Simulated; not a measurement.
**LaPd₃: input and output**

Input file of the program:

```yaml
crystal:
  lattice:
    - [4.170986, 0.0, 0.0]
    - [0.0, 4.170986, 0.0]
    - [0.0, 0.0, 4.170986]
  atoms:
    - { symbol: Pd, position: [0.0, 0.5, 0.5] }
    - { symbol: Pd, position: [0.5, 0.0, 0.5] }
    - { symbol: Pd, position: [0.5, 0.5, 0.0] }
    - { symbol: La, position: [0.0, 0.0, 0.0] }
  symmetry: { tolerance: 0.0003 }
kpoints:
  mp_grid: { grid: [8, 8, 8], shift: [0, 0, 0] }
  band_path:
    path:
      - [0.0, 0.0, 0.0]
      - [0.0, 0.5, 0.0]
      - [0.5, 0.5, 0.0]
      - [0.0, 0.0, 0.0]
      - [0.5, 0.5, 0.5]
      - [0.0, 0.5, 0.0]
      - [0.5, 0.5, 0.5]
      - [0.5, 0.5, 0.0]
    npoints: 8
magnetization:
  spin_polarized: false
scf:
  occupations: { method: fermi_dirac }
  lower_state_search: "off"
  max_iter: 200
hamiltonian:
  pseudopotentials: { kind: paw }
  xc: pbe
basis:
  ecutwfc: 420
  fft_grid_basis: typed
output:
  forces: true
  stress: true
  eigenvalues: true
  bader: true
  populations: true
  elf: true
  write_potential: true
  volumetric_format: npy
  dos:
    e_range: [-12, 8]
    de: 0.05
    projected: { site_lists: { La: [La], Pd: [Pd] } }
checkpoint:
  read: saved_state
```

The saved state is an earlier solution for the same cell, perhaps on another mesh. 

Output (shortened):

```
La: projections on atomic orbitals take those of the free atom [Kr 4d10] 4f0 5s2 5p6 5d1 6s2, of charge +0.00 (hamiltonian.pseudopotentials.projection_atoms); the dataset's partial waves leave at most 1.9e-5 of an orbital's norm unspanned inside its sphere
Pseudopotentials: kind: paw
Pseudopotential: Pd, paw, valence charge 18, recommended cutoff 420 eV (normal), Pd.paw
Pseudopotential: La, paw, valence charge 11, recommended cutoff 420 eV (normal), La.paw
Functional definition: PBE
  exchange = pbe_x(kappa = kappa, mu = beta*pi^2/3)
  correlation = pbe_c(beta = beta)
Crystal: 4 atoms, lattice volume = 72.563 Å³
Basis set: ecut = 420 eV, 1365 PW (Γ), exchange–correlation on 60×60×60 points (8 copies of the dense FFT grid, shifted against one another)
Bands: 39, of which v1, the nominal top of the filled ones, is band 33 counted from 1 (32 counted from 0)
Symmetry: 48 space group operations
Space group: Pm-3m (ITA 221), of the structure as read, at distance tolerance 1.3e-3 Å
k-points: 35 of 512
Initial density: read from a saved state, or passed on in memory by an earlier SCF of this step, an earlier step, the calling program or the single point that the run made first
Functional: x = pbe(κ = 0.804, μ = 0.2195), c = pbe(β = 0.0667)
Free energy (F): -27171.8094 eV
Harris-Foulkes:  -27171.8094 eV  (|F-HF|=4.72e-8)
Internal energy: -27171.7786 eV  (E = F + TS)
E sigma→0 (E₀):  -27171.7940 eV
Entropy (-TS):   -0.0308 eV (-7.707 meV/atom)
Fermi energy:    17.6420 eV
--- Stress (GPa, compression-positive) ---
        5.1517       0.0000       0.0000
        0.0000       5.1517       0.0000
        0.0000       0.0000       5.1517
  P = ⅓ Tr σ = 5.1517 GPa (51.517 kbar)
--- Löwdin populations: 4 sites ---
  site symbol       q [e]
     0     Pd     17.3325
     1     Pd     17.3325
     2     Pd     17.3325
     3     La     12.3255
  spilling = 0.0104 (of n_electrons = 65.0000)
```

Origin: a known structure type with other elements, at an estimated volume, so it need not be a known compound. Caveats: f levels without a U or exact exchange are poorly placed.

Run time: the run behind this (4 atoms in its input) took 21 s of wall time on one thread (processor not recorded). The program was a development build.
